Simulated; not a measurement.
# fluorite-structured SnS2

Level of theory: DFT, PBEsol, scalar-relativistic, no spin polarisation; plane waves to 420 eV with PAW datasets, Γ-centred 10×10×10 mesh, 0.05 eV Gaussian smearing; PAW files: the program's generated set soft_2.

```
Sn S
1.0
     0.00000    3.19667    3.19667
     3.19667    0.00000    3.19667
     3.19667    3.19667    0.00000
Sn S
1 2
Direct
  0.00000 0.00000 0.00000
  0.25000 0.25000 0.25000
  0.75000 0.75000 0.75000
```

The cell came from substitution into a structure type; whether the compound takes it is for experiment to say.

The cell above was scaled in volume, its shape and atoms being fixed by the lattice's symmetry. Energies are counted from the cell above.

Cell and atoms are those of this level's equilibrium.

```json
{"V (Å³/atom)": "20.91", "ΔE (meV/atom)": "7.9", "P (GPa)": "3.1"}
{"V (Å³/atom)": "21.34", "ΔE (meV/atom)": "1.9", "P (GPa)": "1.4"}
{"V (Å³/atom)": "21.78", "ΔE (meV/atom)": "0.0", "P (GPa)": "-0.1"}
{"V (Å³/atom)": "22.21", "ΔE (meV/atom)": "2.0", "P (GPa)": "-1.4"}
{"V (Å³/atom)": "22.65", "ΔE (meV/atom)": "7.5", "P (GPa)": "-2.6"}
```

Problem. What do the points give for the equilibrium volume, the bulk modulus and its pressure derivative (third-order Birch–Murnaghan)?

Solution. V0 = 21.76 Å³/atom, B0 = 71 GPa, B0′ = 3.9.

B0·V0 = 70.6 GPa × 21.76 Å³ = 9.59 eV/atom sets the scale: near the minimum ΔE ≈ ½ B0 V0 x², with x = V/V0 − 1, and a pressure of 0.7 GPa squeezes the volume by about 1 %. At the ends of the curve: x = −3.9 % predicts 7.4 meV/atom and the run gives 7.9; x = +4.1 % predicts 8.0 meV/atom and the run gives 7.5. The curve is steeper than the parabola on the compressed side and flatter on the expanded side: the bulk modulus rises with pressure. The run is a metal.

Run times: 5 of the runs behind this (PBEsol single point; inputs of 3 atoms) needed 1.6 to 6.5 s of wall time each (median 1.7 s), on 4 threads (processor not recorded). Launch command: `dft run input.yaml --threads 4 --pin off --max-ram 4096MiB --backend cpu --events-out ev --progress --plain --runs-dir out`. The program was a development build.
